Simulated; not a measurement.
Input and command of a plane-wave DFT calculation:

```yaml
crystal:
  lattice:
    - [1.8252657159, 1.0538176524, 4.304086336]
    - [-1.8252657159, 1.0538176524, 4.304086336]
    - [0.0, -2.1076353048, 4.304086336]
  atoms:
    - { symbol: Mg, position: [0.0, 0.0, 0.0] }
    - { symbol: Be, position: [0.1880039116, 0.1880039116, 0.1880039116] }
    - { symbol: Be, position: [0.8119960884, 0.8119960884, 0.8119960884] }
    - { symbol: Be, position: [0.5, 0.5, 0.5] }
basis:
  ecutwfc: 420
kpoints:
  mp_grid: { grid: [6, 6, 6] }
hamiltonian:
  xc: pbe
scf:
  occupations: { method: gaussian, width: 0.1 }
  lower_state_search: "off"
output:
  forces: true
  stress: true
  eigenvalues: true
```

```bash
dft run input.yaml --threads 1 --pin off --max-ram 2560MiB --backend cpu --events-out ev --progress --plain --runs-dir out
```

Processor: Intel(R) Xeon(R) Platinum 8488C (Sapphire Rapids), 1 thread, on a host shared with other jobs.

Task: Estimate time, memory and problem size.

Result: About 1.4 s on 1 thread of Intel(R) Xeon(R) Platinum 8488C (Sapphire Rapids), on a shared host, peak memory 0.35 GiB. It solves 12 bands at 32 k points (the mesh reduced by the symmetry that the task leaves, which can be less than the crystal's) with about 933 plane waves, in 6 SCF iterations.
